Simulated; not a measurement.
## Structure search for Ta2NbN3

Theory: DFT PBE, scalar-relativistic, plane waves, PAW. All cells share a 420 eV cutoff and Γ-centred k meshes spaced at most about 0.3 Å⁻¹ (about 0.25 or finer for metals, 2π included). No spin polarisation.

Formation energies are uncorrected and refer to the elements' standard structures at the same level (N₂ as a molecule).

These are static total energies at zero pressure. The comparison covers the computed candidates alone. The k mesh leaves some 4 meV/atom of noise in the energy of each metallic cell. These runs have no spin–orbit coupling, which can matter for Ta.

Invented guesses were relaxed alike, and ends that match in structure were merged. ΔE counts from the first row. Coordination counts N atoms around Nb and Ta (those within 1.25 times the shortest such distance or 1.15 times the sum of covalent radii, 1.27 where that leaves under three). The ends were matched against large subsets of the Crystallography Open Database and the Materials Project, so a missing match doesn't prove that a structure is unreported.

```tsv
#	reached from	type and space group	atoms	Å³/atom	coordination	ΔE (meV/atom)	gap on mesh (eV)	in databases
1	a cell proposed by chemical analogy	P-62m (No. 189)	6	11.5	Ta 6, Nb 3	0	0.00	no match
2	a cell proposed by chemical analogy	P-62m (No. 189)	6	10.9	Ta 6, Nb 6	26	0.00	no match
3	a cell proposed by chemical analogy	P-6m2 (No. 187)	6	10.9	Ta 6, Nb 6	28	0.00	no match
```

The lowest: Space group P-62m (No. 189), hexagonal, a = 5.228 Å, c = 2.919 Å. Around Ta lie 6 N at 2.17 Å, 5 Ta at 2.92–3.02 Å and 6 Nb at 3.35 Å; around Nb lie 3 N at 2.06 Å, 2 Nb at 2.92 Å, 3 N at 3.16 Å and 12 Ta at 3.35 Å; N has 1 Nb at 2.06 Å and 4 Ta at 2.17 Å. Its energy over the elements is −1.16 eV/atom. Whether it is stable depends on the other phases of the system, which aren't compared here. An observed structure of this formula, if there is one, may be missing.

```xyz
6
Lattice="5.2280 0.0000 0.0000 -2.6140 4.5276 0.0000 0.0000 0.0000 2.9187" Properties=species:S:1:pos:R:3 pbc="T T T"
Ta    0.0000    3.0184    1.4594
Ta    2.6140    1.5092    1.4594
Nb    0.0000    0.0000    0.0000
N     2.0632    0.0000    0.0000
N    -1.0316    1.7868    0.0000
N     1.5824    2.7408    0.0000
```

The second: Space group P-62m (No. 189), hexagonal, a = 5.118 Å, c = 2.892 Å. Ta has 6 N at 2.23 Å, 5 Ta at 2.89–2.95 Å and 3 Nb at 2.95 Å; Nb has 6 N at 2.26 Å, 2 Nb at 2.89 Å and 6 Ta at 2.95 Å; N has 4 Ta at 2.23 Å and 2 Nb at 2.26 Å. Counting N atoms around Nb and Ta, the first has Ta 6, Nb 3 and the second has Ta 6, Nb 6. Cells relaxed within their symmetry can be saddle points. Some structure types and database cells were kept out of the candidates from the start, so a known form may be missing.
